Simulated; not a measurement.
Crystal: WS2.

```
W S
1.0
     3.40622    0.00000    0.00000
     0.00000    3.40622    0.00000
     0.00000    0.00000   10.75728
W S
1 2
Cartesian
  1.7031 1.7031 5.3786
  1.7031 1.7031 9.8485
  1.7031 1.7031 0.9087
```

The cell was built by a generator and needn't be a form met in nature.

```yaml
Program: an electronic-structure code
Task: relaxation of cell and atoms
Functional: PBE
Potentials_or_basis: all-electron LAPW, scalar-relativistic
Basis_error_allowed: 0.002 eV/atom
k_mesh: 6 × 6 × 2
Occupations: fermi-dirac, width 0.05 eV
Spin: no spin polarisation
```

At the start: volume 41.60 Å³/atom.

Question: How do energy, volume and symmetry change on relaxing?

Answer: Over 27 steps the energy falls by 2068.6 meV/atom and the volume is 21.19 Å³/atom (-49.1 %); space group P4/mmm (No. 123, to 0.05 Å).

The path:
| step | energy change (eV) | largest force (eV/Å) | volume (Å³) |
| --- | --- | --- | --- |
| 1 | 0.0000 | 3.1233 | 124.81 |
| 2 | -1.1144 | 0.3413 | 113.07 |
| 3 | -2.1018 | 0.3700 | 101.83 |
| 4 | -2.9529 | 0.2919 | 91.03 |
| 5 | -3.5175 | 0.2463 | 80.74 |
| 6 | -3.6323 | 1.5880 | 70.83 |
| 7 | -3.6886 | 1.1959 | 70.91 |
| 8 | -3.7923 | 0.7887 | 66.20 |
| 9 | -3.9484 | 0.8922 | 60.94 |
| 10 | -4.1054 | 0.7633 | 56.35 |
| 11 | -4.3480 | 2.1370 | 53.98 |
| 12 | -4.8452 | 1.8311 | 48.60 |
| 13 | -5.1811 | 2.0225 | 47.32 |
| 14 | -5.3130 | 1.4324 | 56.57 |
| 15 | -5.6566 | 0.0085 | 52.66 |
| 16 | -6.0290 | 0.3147 | 55.12 |
| 17 | -6.1507 | 0.0418 | 56.57 |
| 18 | -6.1742 | 0.1346 | 56.95 |
| 19 | -6.1873 | 0.1492 | 58.37 |
| 20 | -6.1880 | 0.2690 | 60.14 |
| 21 | -6.1980 | 0.0283 | 61.70 |
| 22 | -6.1983 | 0.0089 | 62.10 |
| 23 | -6.1983 | 0.0030 | 62.16 |
| 24 | -6.2055 | 0.0007 | 62.69 |
| 25 | -6.2057 | 0.0028 | 63.31 |
| 26 | -6.2057 | 0.0009 | 63.57 |
| 27 | -6.2057 | 0.0009 | 63.57 |

Final structure:
```
CELL_PARAMETERS angstrom
2.60214 0.00000 0.00000
0.00000 2.60214 0.00000
0.00000 0.00000 9.38808
ATOMIC_POSITIONS crystal
W 0.50000 0.50000 0.50000
S 0.50000 0.50000 0.75789
S 0.50000 0.50000 0.24211
```

Caveat: the k mesh is thin for a metal, which can move the energy by tens of meV per atom; the volume moved by over 15 %; this functional lacks dispersion, which binds the layers, so the pressure and a relaxed spacing across them are unreliable.

Timing: the PBE cell relaxation behind this (3 atoms in its input) needed 8.5 min on 2 threads of Intel Xeon at 2.7 GHz, with a peak memory of 0.71 GiB. The command was `dft run input.yaml --threads 2 --pin off --max-ram 6144MiB --backend cpu --events-out ev --progress --plain --runs-dir out`. The host was shared with other jobs. The program was a development build.
